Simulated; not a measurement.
The elements of this relaxed trial crystal are hidden behind letters.

```
lattice vectors (Å)
  -1.5840    1.5840    6.3706
   1.5840   -1.5840    6.3706
   1.5840    1.5840   -6.3706
fractional positions
X 0.3457 0.3457 0.0000
X 0.6543 0.6543 0.0000
Z 0.0000 0.0000 0.0000
```

Level of theory: DFT PBE, scalar-relativistic, plane waves, PAW. Settings of the last relaxation (3-atom cell): 420 eV, 20×20×20 k points, Gaussian smearing of 0.10 eV, no spin polarisation.

- Space group: I4/mmm (No. 139)
- Conventional cell: a = 3.168 Å, c = 12.741 Å
- Volume per atom: 21.31 Å³
- Density: 3.04 g/cm³
- Formation energy: −0.31 eV/atom
- Gap on the 20×20×20 mesh of the 3-atom cell: 0 eV (a metal)

Energies are uncorrected and count from the elements' standard states at the same level.

Task: X is a d-block element of period 4 and Z is a p-block element of period 3. Which elements are they?

Result: X = Sc, Z = Al, so the formula is Sc2Al. Density times volume gives a mean mass of 3.04 × 21.31/1.6605 = 39.0 u per atom, and this set has 39.0 u. Among the elements that the hints allow, noble gases aside, only these give it. Around Sc lie 4 Al at 2.98 Å and 8 Sc at 3.17–3.31 Å; Al has 8 Sc at 2.98 Å and 4 Al at 3.17 Å.

A later test with randomly moved atoms came back to the same energy, though modes that don't fit the test's cell weren't probed.

Wall-clock times with 3 atoms in the input, where recorded: PBE single point (2 runs), 0.68 to 4.5 s each; PBE cell relaxation (2 runs), 4.8 to 60 s each. They ran on one thread of AMD EPYC 9R45 (Zen 5). This isn't a like-for-like benchmark. The hosts were shared, so the times are rough. The program was a development build.
